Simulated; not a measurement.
# MgO (001) on Fe(100): work function and capacitance, part 2 of 3

Wanted: Δφ, ε and EOT of MgO (001) on Fe(100).

Plane-wave DFT, PBEsol, built-in PAW.

So far, work function, upper face (eV): step 2 (the bare metal) 4.03; step 3 (7 atoms, units 1) 2.51.

## Step 6: Film on the metal, relaxed, 9 atoms, units 2

System of this step: 2 units of MgO (001) on Fe(100). The cell holds 9 atoms: 5 Fe, 2 Mg and 2 O. Its edges and angles: a = 2.977 Å, b = 2.977 Å, c = 27.758 Å, α = 90.0°, β = 90.0°, γ = 90.0°. Regions: metal, 5 atoms (5 Fe); film, 4 atoms (2 Mg and 2 O). Vacuum lies along c.

The next thickness, treated alike, to see whether the work function has settled and what the added layers screen.

File input.yaml:

```yaml
crystal:
  lattice:
    - [2.97691955, 0.0, 0.0]
    - [0.0, 2.97691955, 0.0]
    - [0.0, 0.0, 27.7584719083]
  atoms:
    - { symbol: Fe, position: [0.0, 0.0, 0.3242253403], spin: 2.5 }
    - { symbol: Fe, position: [0.5, 0.5, 0.3744304806], spin: 2.5 }
    - { symbol: Fe, position: [0.0, 0.0, 0.4246356209], spin: 2.5 }
    - { symbol: Fe, position: [0.5, 0.5, 0.4748407612], spin: 2.5 }
    - { symbol: Fe, position: [0.0, 0.0, 0.5250459015], spin: 2.5 }
    - { symbol: Mg, position: [0.5, 0.5, 0.5999419551] }
    - { symbol: O, position: [0.0, 0.0, 0.5999419551] }
    - { symbol: Mg, position: [0.0, 0.0, 0.6757746597] }
    - { symbol: O, position: [0.5, 0.5, 0.6757746597] }
magnetization:
  spin_polarized: true
kpoints:
  mp_grid: { grid: [12, 12, 1] }
hamiltonian:
  xc: pbesol
scf:
  occupations: { method: fermi_dirac, width: 0.1 }
  convergence: { dr2_threshold: 1.0e-09 }
efield:
  axis: 3
  dipole_correction: true
  ramp_position: 0.97
  ramp_width: 0.06
relax:
  f_tol: 0.01
  max_steps: 90
  constraints: [{ sites: [0, 1] }]
output:
  dos: { projected: true, e_range: [-8, 6] }
  bader: true
  write_potential: true
  write_density: true
  volumetric_format: npy
  elf: true
```

Launch:

```console
> dft run input.yaml --threads 4 --pin off --max-ram 8192MiB --backend cpu --events-out ev --progress --plain --runs-dir out
```

Elapsed: 4.4 min, on 4 threads of Arm Neoverse V1, shared host; peak memory 1.3 GiB.

Step by step:

```
step  energy less that of the first step (eV)  largest force component (eV/Å)
   1                                   0.0000                          0.9615
   2                                  -0.1325                          0.4436
   3                                  -0.1843                          0.1865
   4                                  -0.1861                          0.0962
   5                                  -0.1869                          0.0769
   6                                  -0.1871                          0.0068
```

Forces are held to the 8 operations that the run works with; a distortion that breaks them can't arise in this run.

The atoms that moved most (Å):

```
atom     dx     dy      dz  length
 Mg6  0.000  0.000  -0.432   0.432
 Mg8  0.000  0.000  -0.397   0.397
  O9  0.000  0.000  -0.371   0.371
  O7  0.000  0.000  -0.365   0.365
 Fe5  0.000  0.000  -0.327   0.327
 Fe4  0.000  0.000  -0.121   0.121
 Fe3  0.000  0.000  -0.097   0.097
```

Numbers from this step:

| Item | Value |
| --- | --- |
| energy at zero smearing | -27192.2305 eV |
| work function, upper face | 2.060 eV |
| work function, lower face | 3.875 eV |
| dipole along the normal | 0.08890 e·Å |
| step between the vacuum levels | -1.815 eV |

The density of states has structure finer than the step of the table below, so its rows give means over 0.25 eV, whole bins alone (the curve runs from -8 to 2 eV). Peaks (eV: height): total -3.510: 15.4, -1.750: 16.4, -1.300: 18.7, -1.230: 16.6, -1.120: 16.7, -0.980: 16.0, 1.680: 14.9; up -4.110: 11.7, -3.510: 12.8, -2.810: 10.9, -1.300: 14.8, -1.230: 9.99, -1.120: 11.7, -0.980: 10.2; down -1.750: 7.73, 0.180: 13.0, 1.160: 8.22, 1.330: 9.54, 1.580: 11.1, 1.680: 13.6, 1.890: 11.3.

Density of states against energy, zero at the Fermi level; means over each step; values in states/eV a cell:

```
energy (eV)  total     up   down
      -7.75  0.376  0.222  0.154
      -7.50   1.27  0.757  0.513
      -7.25   2.12   1.24  0.878
      -7.00   4.46   2.47   1.99
      -6.75   4.63   2.19   2.44
      -6.50   2.70   1.05   1.65
      -6.25   1.19  0.719  0.472
      -6.00   3.10   2.19  0.914
      -5.75   2.68  0.838   1.85
      -5.50   2.63   1.67  0.959
      -5.25   3.82   2.16   1.66
      -5.00   5.34   2.99   2.35
      -4.75   5.23   3.16   2.07
      -4.50   6.49   4.19   2.29
      -4.25   6.89   5.07   1.82
      -4.00   10.1   7.22   2.87
      -3.75   8.88   6.03   2.85
      -3.50   10.6   8.09   2.55
      -3.25   8.17   6.40   1.77
      -3.00   7.74   5.97   1.77
      -2.75   9.02   6.94   2.07
      -2.50   8.93   5.44   3.49
      -2.25   8.98   6.21   2.77
      -2.00   7.47   4.80   2.66
      -1.75   10.8   6.00   4.79
      -1.50   9.89   5.57   4.32
      -1.25   13.6   8.77   4.83
      -1.00   12.6   7.50   5.14
      -0.75   10.5   5.56   4.97
      -0.50   7.70   3.28   4.42
      -0.25   5.22   3.26   1.96
       0.00   5.28   1.96   3.32
       0.25   7.60   1.15   6.45
       0.50   4.33  0.951   3.38
       0.75   5.14   1.05   4.09
       1.00   6.52  0.920   5.60
       1.25   7.60  0.885   6.71
       1.50   7.25   1.03   6.22
       1.75   11.1   1.20   9.90
```

Projected DOS per atom over height of the atomic layer and energy from the Fermi level. Layers: Fe Fe Fe Fe Fe MgO MgO from below.

Values in states/eV, 22 rows by 7 columns, each cell a mean:
```
1.27 2.15 1.83 2.27 1.71 0.07 0.13
1.41 1.26 1.15 1.29 1.00 0.05 0.09
1.66 0.95 0.94 0.71 0.80 0.04 0.08
1.95 0.47 0.81 0.37 1.39 0.05 0.02
1.32 0.81 0.91 0.83 1.35 0.06 0.01
1.01 1.53 1.53 1.57 1.33 0.06 0.00
1.61 3.05 2.42 2.94 1.97 0.06 0.00
1.68 2.85 2.37 2.84 1.72 0.06 0.01
2.02 1.81 1.69 1.24 1.87 0.08 0.01
2.38 1.17 1.56 1.14 2.35 0.11 0.01
2.62 1.18 1.37 1.36 1.46 0.08 0.01
1.75 1.31 1.47 1.61 1.35 0.11 0.30
1.38 1.21 1.13 1.20 0.92 0.27 1.64
0.98 0.94 1.02 0.97 1.06 0.35 1.29
0.32 0.63 0.77 0.69 0.51 0.85 0.69
0.21 0.34 0.39 0.38 0.35 0.67 0.95
0.12 0.19 0.18 0.20 0.28 0.48 0.36
0.09 0.19 0.20 0.18 0.26 0.65 0.20
0.04 0.11 0.11 0.06 0.11 0.59 0.24
0.05 0.12 0.12 0.09 0.32 1.32 0.59
0.01 0.05 0.09 0.12 0.20 0.64 0.10
0.01 0.04 0.07 0.08 0.07 0.05 0.01
```
Columns: height of the atomic layer (Å) from 9 to 18.4 (not evenly spaced); rows upwards: energy from the Fermi level (eV) from -7.95 to 1.95.

Projected DOS per atom, spin up over height of the atomic layer and energy from the Fermi level. Layers: Fe Fe Fe Fe Fe MgO MgO from below.

Ten even steps from '0' (0.00 states/eV) to '9' (2.37 states/eV), each cell a mean:
```
0000000
0000000
0000000
0000000
0122100
0333200
2868400
4867400
6431400
7242700
9333400
6445400
5434303
3333403
1222111
0011111
0000000
0000010
0000010
0000021
0000010
0000000
```
Columns: height of the atomic layer (Å) from 9 to 18.4 (not evenly spaced); rows upwards: energy from the Fermi level (eV) from -7.95 to 1.95.

Projected DOS per atom, spin down over height of the atomic layer and energy from the Fermi level. Layers: Fe Fe Fe Fe Fe MgO MgO from below.

Ten even steps from '0' (0.00 states/eV) to '9' (2.18 states/eV), each cell a mean:
```
5979700
6545400
7332300
8121500
5111400
3332300
4544300
3434300
2333300
2222200
1122200
0111100
0011004
0000012
0000021
0000012
0000010
0000010
0000010
0000031
0000010
0000000
```
Columns: height of the atomic layer (Å) from 9 to 18.4 (not evenly spaced); rows upwards: energy from the Fermi level (eV) from -7.95 to 1.95.

Site moment by atom:

```
atom  site moment (μB)
 Fe1              3.00
 Fe2              2.44
 Fe3              2.46
 Fe4              2.44
 Fe5              2.50
 Mg6             -0.01
  O7              0.03
 Mg8              0.00
  O9              0.00
```

Spin density in the ca plane at fractional y = 0.000, with atoms of Fe and O and Mg within 0.2 Å of it.

Ten even steps from '0' (0.0 e/Å³) to '9' (6.1 e/Å³), each cell a mean:
```
03630000144100015410000000000000000000000000
00100000010000001100000000000000000000000000
00000000000000000000000000000000000000000000
00000000000000000000000000000000000000000000
00000000000000000000000000000000000000000000
00000000000000000000000000000000000000000000
01310000022000002200000000000000000000000000
04950000276100028710000000000000000000000000
```
Columns run along c (16.0 Å, from fractional 0.30 to 0.87 of the cell), rows up along a (3.0 Å). Atoms in or near the plane, at fractional coordinates: Fe at (0.32, 0.00), Fe at (0.42, 0.00), Fe at (0.51, 0.00), O at (0.59, 0.00), Mg at (0.66, 0.00).

ELF in the ca plane at fractional y = 0.000, with atoms of Fe and O and Mg within 0.2 Å of it. It is the smooth field of the valence electrons, not physical close to the nuclei.

Ten even steps from '0' (0.00) to '9' (0.85), each cell a mean:
```
11247852322687323258732887981344400000000000
11123422432343234224311699961022100000000000
11111223443212244322211355520000000000000000
12223344434333334444321111100011100000000000
12222234443322344433221123210000000000000000
11112222442222234322211478741001000000000000
11135642332465223246522799971244200000000000
11258962222798423279842874881333400000000000
```
Columns run along c (16.0 Å, from fractional 0.26 to 0.84 of the cell), rows up along a (3.0 Å). Atoms in or near the plane, at fractional coordinates: Fe at (0.32, 0.00), Fe at (0.42, 0.00), Fe at (0.51, 0.00), O at (0.59, 0.00), Mg at (0.66, 0.00).

Electrostatic potential energy in the ca plane at fractional y = 0.000, with atoms of Fe and O and Mg within 0.2 Å of it. With pseudopotentials it is smooth inside the atoms' cores, unlike the true potential.

Ten even steps from '0' (-54 eV) to '9' (7 eV), each cell a mean:
```
99841026996201489620148731488400389999999999
99974468998545799864479977899755789999999999
99998899999988999998899999999988999999999999
99999999999999999999999999999999999999999999
99999999999999999999999999999999999999999999
99986679999767899976789998999877899999999999
99852137997312699731258854698622589999999999
99730016996100489610038620388300279999999999
```
Columns run along c (16.0 Å, from fractional 0.26 to 0.84 of the cell; values clipped at the 3rd and 97th percentile), rows up along a (3.0 Å). Atoms in or near the plane, at fractional coordinates: Fe at (0.32, 0.00), Fe at (0.42, 0.00), Fe at (0.51, 0.00), O at (0.59, 0.00), Mg at (0.66, 0.00).

The relaxation took 6 steps and lowered the energy by 0.19 eV; the largest force on the free atoms ends at 0.0068 eV/Å.

The work function is now 2.06 eV, -1.97 eV from the bare metal.

## Step 7: Single point, 9 atoms, units 2, field 0.1 V/Å

File input.yaml:

```yaml
crystal:
  lattice:
    - [2.97691955, 0.0, 0.0]
    - [0.0, 2.97691955, 0.0]
    - [0.0, 0.0, 27.7584719083]
  atoms:
    - { symbol: Fe, position: [0.0, 0.0, 0.3242253403], spin: 2.5 }
    - { symbol: Fe, position: [0.5, 0.5, 0.3744304806], spin: 2.5 }
    - { symbol: Fe, position: [0.0, 0.0, 0.4211571123], spin: 2.5 }
    - { symbol: Fe, position: [0.5, 0.5, 0.4704802224], spin: 2.5 }
    - { symbol: Fe, position: [0.0, 0.0, 0.5132822784], spin: 2.5 }
    - { symbol: Mg, position: [0.5, 0.5, 0.5843837799] }
    - { symbol: O, position: [0.0, 0.0, 0.5867822832] }
    - { symbol: Mg, position: [0.0, 0.0, 0.661455614] }
    - { symbol: O, position: [0.5, 0.5, 0.662425806] }
magnetization:
  spin_polarized: true
kpoints:
  mp_grid: { grid: [12, 12, 1] }
hamiltonian:
  xc: pbesol
scf:
  occupations: { method: fermi_dirac, width: 0.1 }
  convergence: { dr2_threshold: 1.0e-10 }
efield:
  axis: 3
  dipole_correction: true
  ramp_position: 0.9536
  ramp_width: 0.0817
  amplitude: 0.1
output:
  write_potential: true
  write_density: true
  volumetric_format: npy
```

It took 62 s on 4 threads; peak memory 1.4 GiB; 4.1 min of CPU time.

The dipole is 0.147 e·Å.

## Step 8: Atoms held, 9 atoms, units 2, field -0.1 V/Å

input.yaml: that of step 7 with these lines changed.

```diff
@@ -29,3 +29,3 @@
   ramp_width: 0.0817
-  amplitude: 0.1
+  amplitude: -0.1
 output:
```

The job ended after 64 s (4 threads; peak memory 1.4 GiB).

The dipole is 0.0292 e·Å.

## Step 9: Response with the atoms held, 9 atoms, units 2

This step: plane-wave DFT, PBEsol, built-in PAW; a film on a metal in a field, atoms held.

The two fields give this film's response with the atoms held: the electronic part.

Numbers from this step:

| Item | Value |
| --- | --- |
| equivalent conductor thickness p/(ε₀AE) | 12.06 Å |
| distance between the outer atoms | 9.388 Å |
| vacuum-equivalent thickness | -0.9012 Å |
| film thickness | 4.140 Å |

Local field over the applied field, running mean. From the potentials at -0.1 and 0.1 V/Å; running mean over 1.394 and then 2.105 Å. The local field over applied field by z:

```
z (Å)  local field over applied field
  4.5                           0.991
  5.0                           0.980
  5.5                           0.953
  6.0                           0.898
  6.5                           0.796
  7.0                           0.636
  7.5                           0.436
  8.0                           0.240
  8.5                          0.0897
  9.0                         0.00760
  9.5                         -0.0156
 10.0                        -0.00932
 10.5                         -6.9e-4
 11.0                         0.00137
 11.5                          7.9e-4
 12.0                         -4.5e-4
 12.5                        -0.00181
 13.0                        -0.00241
 13.5                         0.00363
 14.0                          0.0225
 14.5                          0.0521
 15.0                          0.0840
 15.5                           0.113
 16.0                           0.140
 16.5                           0.158
 17.0                           0.165
 17.5                           0.162
 18.0                           0.159
 18.5                           0.184
 19.0                           0.268
 19.5                           0.408
 20.0                           0.577
 20.5                           0.732
 21.0                           0.847
 21.5                           0.917
 22.0                           0.956
 22.5                           0.976
 23.0                           0.987
```

Electrons, planar mean, per unit field. Table of induced electron density by z:

z (Å), induced electron density (e/Å³ per V/Å) and a bar from the least value:
```
      4.5    0.00004 ##############
      5.0    0.00010 ###############
      5.5    0.00023 ###############
      6.0    0.00052 #################
      6.5    0.00112 ###################
      7.0    0.00219 ########################
      7.5    0.00337 #############################
      8.0    0.00350 ##############################
      8.5    0.00112 ###################
      9.0   -0.00119 #########
      9.5   -0.00013 ##############
     10.0    0.00010 ###############
     10.5   -0.00008 ##############
     11.0    0.00007 ###############
     11.5    0.00001 ##############
     12.0   -0.00004 ##############
     12.5    0.00011 ###############
     13.0    0.00007 ###############
     13.5   -0.00008 ##############
     14.0   -0.00007 ##############
     14.5   -0.00093 ##########
     15.0   -0.00105 ##########
     15.5    0.00045 ################
     16.0   -0.00001 ##############
     16.5   -0.00038 #############
     17.0   -0.00097 ##########
     17.5    0.00086 ##################
     18.0    0.00105 ###################
     18.5    0.00015 ###############
     19.0   -0.00174 ######
     19.5   -0.00317 
     20.0   -0.00243 ###
     20.5   -0.00138 ########
     21.0   -0.00071 ###########
     21.5   -0.00037 #############
     22.0   -0.00020 #############
     22.5   -0.00011 ##############
     23.0   -0.00006 ##############
```

By hand: between -0.1 and 0.1 V/Å the dipole changes by 0.1181 e·Å, a slope of 0.5905 e·Å²/V. A perfect conductor of thickness t has p = ε₀AEt, so t = 180.95 × 0.5905 / 8.862 = 12.06 Å (e/ε₀ = 180.95 V·Å, A in Å²).

From the metal's top layer to the film's top atom it is 4.1 Å, gap included. Seen from far outside, the potential is that of a bare conductor whose surface lies 0.90 Å over the top atom: the vacuum-equivalent thickness, -0.90 Å.

## Step 10: Film on the metal, relaxed, 11 atoms, units 3

This step: plane-wave DFT, PBEsol, built-in PAW.

System of this step: 3 units of MgO (001) on Fe(100). The cell holds 11 atoms: 5 Fe, 3 Mg and 3 O. Its edges and angles: a = 2.977 Å, b = 2.977 Å, c = 29.863 Å, α = 90.0°, β = 90.0°, γ = 90.0°. Regions: metal, 5 atoms (5 Fe); film, 6 atoms (3 Mg and 3 O). Vacuum lies along c.

File input.yaml:

```yaml
crystal:
  lattice:
    - [2.97691955, 0.0, 0.0]
    - [0.0, 2.97691955, 0.0]
    - [0.0, 0.0, 29.8634719083]
  atoms:
    - { symbol: Fe, position: [0.0, 0.0, 0.3013715226], spin: 2.5 }
    - { symbol: Fe, position: [0.5, 0.5, 0.3480378306], spin: 2.5 }
    - { symbol: Fe, position: [0.0, 0.0, 0.3947041386], spin: 2.5 }
    - { symbol: Fe, position: [0.5, 0.5, 0.4413704465], spin: 2.5 }
    - { symbol: Fe, position: [0.0, 0.0, 0.4880367545], spin: 2.5 }
    - { symbol: Mg, position: [0.5, 0.5, 0.5576535762] }
    - { symbol: O, position: [0.0, 0.0, 0.5576535762] }
    - { symbol: Mg, position: [0.0, 0.0, 0.6281410268] }
    - { symbol: O, position: [0.5, 0.5, 0.6281410268] }
    - { symbol: Mg, position: [0.5, 0.5, 0.6986284774] }
    - { symbol: O, position: [0.0, 0.0, 0.6986284774] }
magnetization:
  spin_polarized: true
kpoints:
  mp_grid: { grid: [12, 12, 1] }
hamiltonian:
  xc: pbesol
scf:
  occupations: { method: fermi_dirac, width: 0.1 }
  convergence: { dr2_threshold: 1.0e-09 }
efield:
  axis: 3
  dipole_correction: true
  ramp_position: 0.97
  ramp_width: 0.06
relax:
  f_tol: 0.01
  max_steps: 90
  constraints: [{ sites: [0, 1] }]
output:
  write_potential: true
  write_density: true
  volumetric_format: npy
```

Elapsed: 5.2 min, on 4 threads; peak memory 1.3 GiB.

Relaxation path:

```
step  energy less that of the first step (eV)  largest force component (eV/Å)
   1                                   0.0000                          0.9804
   2                                  -0.1393                          0.4742
   3                                  -0.1944                          0.2327
   4                                  -0.1973                          0.1353
   5                                  -0.1980                          0.2067
   6                                  -0.1995                          0.0053
```

Forces are held to the 8 operations that the run works with; a distortion that breaks them can't arise in this run.

The atoms that moved most (Å):

```
atom     dx     dy      dz  length
 Mg6  0.000  0.000  -0.447   0.447
Mg10  0.000  0.000  -0.414   0.414
  O9  0.000  0.000  -0.405   0.405
 Mg8  0.000  0.000  -0.383   0.383
  O7  0.000  0.000  -0.367   0.367
 O11  0.000  0.000  -0.365   0.365
 Fe5  0.000  0.000  -0.328   0.328
 Fe4  0.000  0.000  -0.122   0.122
```

The relaxed structure:

```cif
data_structure
_symmetry_space_group_name_H-M 'P 1'
_symmetry_Int_Tables_number 1
_cell_length_a 2.9769
_cell_length_b 2.9769
_cell_length_c 29.8635
_cell_angle_alpha 90.000
_cell_angle_beta 90.000
_cell_angle_gamma 90.000
_cell_volume 264.65
loop_
_atom_site_label
_atom_site_type_symbol
_atom_site_fract_x
_atom_site_fract_y
_atom_site_fract_z
_atom_site_occupancy
Fe1 Fe 0.00000 0.00000 0.30137 1
Fe2 Fe 0.50000 0.50000 0.34804 1
Fe3 Fe 0.00000 0.00000 0.39145 1
Fe4 Fe 0.50000 0.50000 0.43729 1
Fe5 Fe 0.00000 0.00000 0.47705 1
Mg6 Mg 0.50000 0.50000 0.54268 1
O7 O 0.00000 0.00000 0.54536 1
Mg8 Mg 0.00000 0.00000 0.61532 1
O9 O 0.50000 0.50000 0.61457 1
Mg10 Mg 0.50000 0.50000 0.68477 1
O11 O 0.00000 0.00000 0.68640 1
```

The relaxation took 6 steps and lowered the energy by 0.20 eV; the largest force on the free atoms ends at 0.0053 eV/Å.

The work function is now 2.05 eV, -1.98 eV from the bare metal.

## Step 11: Atoms held, 11 atoms, units 3, field 0.1 V/Å

File input.yaml:

```yaml
crystal:
  lattice:
    - [2.97691955, 0.0, 0.0]
    - [0.0, 2.97691955, 0.0]
    - [0.0, 0.0, 29.8634719083]
  atoms:
    - { symbol: Fe, position: [0.0, 0.0, 0.3013715226], spin: 2.5 }
    - { symbol: Fe, position: [0.5, 0.5, 0.3480378306], spin: 2.5 }
    - { symbol: Fe, position: [0.0, 0.0, 0.3914486868], spin: 2.5 }
    - { symbol: Fe, position: [0.5, 0.5, 0.4372887625], spin: 2.5 }
    - { symbol: Fe, position: [0.0, 0.0, 0.4770482302], spin: 2.5 }
    - { symbol: Mg, position: [0.5, 0.5, 0.5426837007] }
    - { symbol: O, position: [0.0, 0.0, 0.5453648133] }
    - { symbol: Mg, position: [0.0, 0.0, 0.6153225014] }
    - { symbol: O, position: [0.5, 0.5, 0.614573276] }
    - { symbol: Mg, position: [0.5, 0.5, 0.6847651202] }
    - { symbol: O, position: [0.0, 0.0, 0.6864035089] }
magnetization:
  spin_polarized: true
kpoints:
  mp_grid: { grid: [12, 12, 1] }
hamiltonian:
  xc: pbesol
scf:
  occupations: { method: fermi_dirac, width: 0.1 }
  convergence: { dr2_threshold: 1.0e-10 }
efield:
  axis: 3
  dipole_correction: true
  ramp_position: 0.9563
  ramp_width: 0.0765
  amplitude: 0.1
output:
  write_potential: true
  write_density: true
  volumetric_format: npy
```

Run time: 83 s. Hardware: 4 threads; peak memory 1.6 GiB; 5.4 min of CPU time.

The dipole is 0.153 e·Å.

## Step 12: Atoms held, 11 atoms, units 3, field -0.1 V/Å

input.yaml: that of step 11 with these lines changed.

```diff
@@ -31,3 +31,3 @@
   ramp_width: 0.0765
-  amplitude: 0.1
+  amplitude: -0.1
 output:
```

Elapsed: 86 s, on 4 threads; peak memory 1.6 GiB; 5.6 min of CPU time.

The dipole is 0.0230 e·Å.

(Part 2 of 3 ends here.)

[Logs are printed without paths, hosts, clocks, repeated set-up lines and the standing remarks that a program may print on its own settings, such as how far it seeks lower states.]

[Hosts, paths, dates, database ids (printed as entryN), source tags and the programs' standing remarks are cut or masked in the printed files.]

[Maps of the electrostatic potential energy from the program leave out the sawtooth potential of an applied field or a dipole correction, so their vacuum need not be flat; planar profiles and work functions include it.]
